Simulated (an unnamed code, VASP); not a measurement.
**Two plane-wave programs on AgI**

```
CELL_PARAMETERS angstrom
0.00000 3.36421 3.36421
3.36421 0.00000 3.36421
3.36421 3.36421 0.00000
ATOMIC_POSITIONS crystal
Ag 0.00000 0.00000 0.00000
I 0.25000 0.25000 0.25000
```

Change from the starting cell: hydrostatic strain +2.3%.

Alike in both runs: task single point; functional r2SCAN; k mesh 6 × 6 × 6; no spin polarisation.

|  | VASP | unnamed code |
| --- | --- | --- |
| version | VASP 6.6.1 | unnamed code |
| potentials or method | VASP PAW PBE potentials, release 64 (Ag, I) | plane waves, PAW |
| plane-wave cutoff (eV) | 520 | 500 |
| occupations | gaussian, width 0.01 eV | fixed |
| valence electrons in the cell | 18 | 36 |

The unnamed code gave:

* gap on the k mesh at the Fermi level (eV): 1.83
* pressure (GPa): -1.7

Q: Which values does VASP return?

A: gap on the k mesh at the Fermi level (eV): 1.80; pressure (GPa): -1.7.

The two sets of potentials don't hold the same shells in valence.

Caveats: the PAW data sets were made with another functional, which shifts forces and pressure a little (VASP); spin-orbit coupling is left out, which moves the levels of the heavy elements.
